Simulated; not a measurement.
BSe as a GaSe-type monolayer, relaxed with r2SCAN in a PAW code. The sheet's in-plane cell has a = 3.243 Å, b = 3.243 Å (γ = 120.0°), and its outermost atoms lie 3.58 Å apart along the normal. Around B lie 1 B at 1.71 Å and 3 Se at 2.09 Å; around Se lie 3 B at 2.09 Å.

The axes x, y and z are those of this cell:
```
CELL_PARAMETERS angstrom
3.24309 0.00000 0.00000
-1.62154 2.80859 0.00000
0.00000 0.00000 30.51009
ATOMIC_POSITIONS crystal
B 0.33333 0.66667 0.38857
B 0.33333 0.66667 0.33250
Se 0.66667 0.33333 0.41924
Se 0.66667 0.33333 0.30183
```
Two periodic directions, a and b.

Unstrained: With PBE the valence top lies at Γ and the conduction bottom at M, 2.658 eV higher; the smallest vertical gap, at Γ–M (0.40 of the way from Γ), is 3.220 eV. r2SCAN gives an indirect gap of 2.989 eV, from Γ to Γ–M (0.83 of the way from Γ); the least direct gap is 3.589 eV at Γ–M (0.40 of the way from Γ). With HSE06 the valence top lies at Γ and the conduction bottom at M, 3.482 eV higher; the smallest vertical gap, at Γ–M (0.40 of the way from Γ), is 4.248 eV. Meshes: PBE 12×12×1, r2SCAN 12×12×1, HSE06 6×6×1. Strains are changes of length per length. After each strain the atoms were relaxed again with r2SCAN within the symmetry that the strain leaves, so tilts or polar shifts that break it weren't tested; points keep the names that they have in the unstrained zone. The cell comes from a prototype generator: it can be a known phase or a hypothetical one. Spin polarisation is off.

Problem. Estimate what uniaxial +2.5 % along y, other directions held does to the gap.

Solution. PBE: the gap goes from 2.658 to 2.444 eV (-0.214 eV); with PBE the top three valence levels at Γ, grouped 2+1 from the top over 151 meV, become 1+1+1 over 174 meV. HSE06: the gap goes from 3.482 to 3.258 eV (-0.224 eV).

Problem. Estimate what in-plane biaxial +1.0 % does to the gap.

Solution. PBE: the gap goes from 2.658 to 2.632 eV (-0.026 eV); the edges go from Γ → M to Γ–K (0.14) → M; with PBE the top three valence levels at Γ, grouped 2+1 from the top over 151 meV, become 2+1 over 10 meV. HSE06: the gap goes from 3.482 to 3.478 eV (-0.004 eV).

Problem. Apply in-plane biaxial +5.0 %. How far does the gap move, against the unstrained cell?

Solution. PBE: the gap goes from 2.658 to 2.190 eV (-0.468 eV); the edges go from Γ → M to (-0.089, 0.042, 0) → M; with PBE the top three valence levels at Γ, grouped 2+1 from the top over 151 meV, become 1+2 over 379 meV. HSE06: the gap goes from 3.482 to 3.110 eV (-0.372 eV); the edges go from Γ → M to (-0.089, 0.042, 0) → M.

Spin-orbit coupling is left out.

Where an edge lies off the special points, it is a point of the mesh or the k point where a search put PBE's edge or least direct gap, reused for the other functionals, whose own edges may lie a little apart.

Coordinates of k points refer to the reciprocal vectors of the primitive cell of the runs.

The meshes of the hybrids are coarse, so their gaps aren't converged to the digits shown.

For some runs the program warns that the potential is rough where the density is thin, which bears on empty states near the vacuum.

The splittings at Γ are without spin-orbit coupling, which exceeds them in such compounds, regroups them and changes the shifts of the gap.

Wall time of the runs with 4 atoms in the input: PBE single point (4 runs), 3.3 to 6.2 s each; r2SCAN single point, 8 s; HSE06 single point (4 runs), 86 s to 1.9 min each. They ran on 4 threads of AMD EPYC 7R13 (Zen 3). Launch command: `dft run input.yaml --threads 4 --pin off --max-ram 5529MiB --backend cpu --events-out ev --progress --plain --runs-dir out`. This isn't a like-for-like benchmark. The hosts were shared, so the times are rough. The program was a development build.
